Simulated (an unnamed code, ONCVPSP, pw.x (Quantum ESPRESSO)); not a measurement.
From atom to crystal: ONCV potential for Al (Z = 13)

```json
{
 "Element": "aluminium (Al)",
 "Generator": "ONCVPSP 4.0.1.1 (patched build)",
 "Type": "optimised norm-conserving Vanderbilt (ONCV)",
 "Functional": "LDA (Perdew-Wang 92)",
 "Relativity": "scalar-relativistic",
 "Frozen core": "[Ne]",
 "Valence charge": "3",
 "Reference configuration": "3s2 3p1",
 "Partial waves": "3s: rc 1.55 bohr, ncon 3, nbas 6, qcut 4.9 1/bohr, local; 3p: rc 2.25 bohr, ncon 4, nbas 8, qcut 3.8 1/bohr, 2 projectors, debl 2.3 Ha; d scattering state at 0.28 Ha: rc 2.10 bohr, ncon 4, nbas 8, qcut 5.1 1/bohr, 1 projector",
 "Local potential": "the s channel",
 "Core correction": "Teter function fitted to the true core (icmod 2), fcfact 0.7"
}
```

Atomic tests: cutoffs needed: 5.6 Ha and 18 Ha (the cutoffs (Ha) at which the residual kinetic energy of the hardest occupied pseudo-wave falls to 1 and 0.1 mHa per electron); ghost test: no bound ghost flagged; no localised positive-energy state flagged; largest excitation error: +23 meV (all-electron minus pseudo) for 3s1 3p0, out of 4 test configurations.

Crystal test: fcc Al in pw.x 7.5, no spin, 14³ k-points, Fermi–Dirac smearing 0.01 Ry, cutoffs 50/200 Ry. The reference is all-electron LAPW (unnamed code) with the same functional, mesh and smearing; V0 and B0 come from Birch–Murnaghan fits to the pressures at five volumes. Errors are pseudo minus all-electron; Δ is the rms difference of the E(V) curves that follow from these fits, minima aligned, over ±6 % about the mean V0. Mesh and smearing are coarse, so the numbers serve the comparison and aren't converged zero-temperature values; the lattice is a test structure that the element need not adopt.

All-electron: a0 = 3.983 Å (V0 = 15.80 Å³/atom), B0 = 82.8 GPa.

Task: How far does the potential miss the all-electron equation of state?

Result: mean pressure error (GPa): -0.40; a0 (Å): 3.977; a0 error (%): -0.16; B0 error (%): -0.2; Δ (meV/atom): 1.4.

```
V (Å³/atom)  P all-electron (GPa)  P pseudo (GPa)
     15.050                  4.50            3.99
     15.446                  1.97            1.52
     15.842                 -0.23           -0.62
     16.238                 -2.14           -2.48
     16.634                 -3.79           -4.09
```

Task: At the middle volume, how do free energy and pressure move when the wave cutoff is lowered (ecutrho kept at four times it)?

Result:

| cutoff (Ry) | shift of F (meV/atom) | shift of P (GPa) |
| --- | --- | --- |
| 22 | +4.3 | -0.11 |
| 30 | +1.3 | -0.00 |
| 40 | +0.7 | -0.03 |

Input at the middle volume:

```
&control
  calculation='scf', prefix='x', pseudo_dir='./', outdir='./tmp', tstress=.true., disk_io='none'
/
&system
  ibrav=0, nat=1, ntyp=1, ecutwfc=50, ecutrho=200, nbnd=8,
  occupations='smearing', smearing='fd', degauss=0.01
/
&electrons
  conv_thr=1e-09, mixing_beta=0.4, electron_maxstep=70
/
ATOMIC_SPECIES
Al 1.0 Al.UPF
CELL_PARAMETERS angstrom
  0.00000000 1.99339488 1.99339488
  1.99339488 0.00000000 1.99339488
  1.99339488 1.99339488 0.00000000
ATOMIC_POSITIONS crystal
Al 0.0000 0.0000 0.0000
K_POINTS automatic
14 14 14 0 0 0
```

```bash
pw.x < Al.scf.in > Al.scf.out
```

Lines of the output:

```
Message from routine setup:
     using ibrav=0 with symmetry is DISCOURAGED, use correct ibrav instead
     lattice parameter (alat)  =       5.3273  a.u.
     unit-cell volume          =     106.9071 (a.u.)^3
     number of electrons       =         3.00
     number of Kohn-Sham states=            8
     kinetic-energy cutoff     =      50.0000  Ry
     charge density cutoff     =     200.0000  Ry
     scf convergence threshold =      1.0E-09
     Exchange-correlation= SLA  PW   NOGX NOGC
     number of k points=   104  Fermi-Dirac smearing, width (Ry)=  0.0100
     iteration #  1     ecut=    50.00 Ry     beta= 0.40
     total energy              =      -6.05600250 Ry
     estimated scf accuracy    <       0.00577767 Ry
     iteration #  2     ecut=    50.00 Ry     beta= 0.40
     total energy              =      -6.05520075 Ry
     estimated scf accuracy    <       0.00187201 Ry
     iteration #  3     ecut=    50.00 Ry     beta= 0.40
     total energy              =      -6.05526737 Ry
     estimated scf accuracy    <       0.00000316 Ry
     iteration #  4     ecut=    50.00 Ry     beta= 0.40
     c_bands:  1 eigenvalues not converged
     total energy              =      -6.05526912 Ry
     estimated scf accuracy    <       0.00000002 Ry
     iteration #  5     ecut=    50.00 Ry     beta= 0.40
     total energy              =      -6.05526913 Ry
     estimated scf accuracy    <          4.2E-09 Ry
     iteration #  6     ecut=    50.00 Ry     beta= 0.40
     the Fermi energy is     8.1228 ev
!    total energy              =      -6.05526913 Ry
     estimated scf accuracy    <          1.1E-10 Ry
     smearing contrib. (-TS)   =      -0.00201205 Ry
     The total energy is F=E-TS. E is the sum of the following terms:
     one-electron contribution =       3.02221271 Ry
     hartree contribution      =       0.00772809 Ry
     xc contribution           =      -3.60614937 Ry
     ewald contribution        =      -5.47704851 Ry
     convergence has been achieved in   6 iterations
          total   stress  (Ry/bohr**3)                   (kbar)     P=       -6.23
     Message from routine punch:
     Nothing written, as per user request (disk_io='none')
```

The run at the middle volume (104 k-points, 6 iterations) took about 8.9 s on one core of a shared host (Neoverse-N1, 64 threads, 124 GiB, load 45).
